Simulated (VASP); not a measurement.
Write the native input for VASP 6.6.1 that does the following.

```yaml
Task: single point
Functional: PBE
Dispersion: D3(BJ)
Potentials_or_basis: VASP PAW PBE potentials, release 64 (C, Si)
Cutoff: 520 eV
k_mesh: 6 × 6 × 1
Occupations: gaussian, width 0.05 eV
Spin: no spin polarisation
Dipole_correction: yes
Further_INCAR_settings: ALGO = Normal; EDIFF = 1e-06; NBANDS = 26
```

The structure of SiC lies in POSCAR:

```
SiC
1.0
    6.1824279993     -0.0000000001      0.0000000000
   -3.0912139996      5.3541397045      0.0000000000
    0.0000000000      0.0000000000     18.0000000000
C Si
4 4
Direct
    0.1666666667      0.3333333333      0.2222222222
    0.1666666667      0.8333333333      0.2222222222
    0.6666666667      0.3333333333      0.2222222222
    0.6666666667      0.8333333333      0.2222222222
    0.3333333333      0.1666666667      0.2222222222
    0.3333333333      0.6666666667      0.2222222222
    0.8333333333      0.1666666667      0.2222222222
    0.8333333333      0.6666666667      0.2222222222
```

The cell was built by a generator and needn't be a form met in nature.

The cell isn't the ideal one: the clean substrate in the cell of the map.

The input as run:

INCAR

```
SYSTEM = SiC
PREC = Accurate
ENCUT = 520
EDIFF = 1E-6
ISMEAR = 0
SIGMA = 0.05
LREAL = .FALSE.
LASPH = .TRUE.
NELM = 60
ALGO = Normal
ISIF = 2
LWAVE = .FALSE.
LCHARG = .FALSE.
LDIPOL = .TRUE.
IDIPOL = 3
DIPOL = 0.5 0.5 0.222
GGA = PE
IVDW = 12
NBANDS = 26
```

KPOINTS

```
Automatic mesh
0
G
  6 6 1
  0 0 0
```

Potentials or basis: VASP PAW PBE potentials, release 64 (C, Si).

The run is started by

```console
$ cat potpaw_PBE.64/C/POTCAR potpaw_PBE.64/Si/POTCAR > POTCAR
$ mpirun -np 1 vasp_std > vasp.out
```

Results of the run:

| Item | Value |
| --- | --- |
| Band gap on the k mesh | 2.55 eV |
| Dispersion energy per atom | -0.122 eV |

Wall time 120 s on 1 thread of Intel(R) Xeon(R) 6975P-C (Granite Rapids) (shared host), peak memory 0.7 GiB.
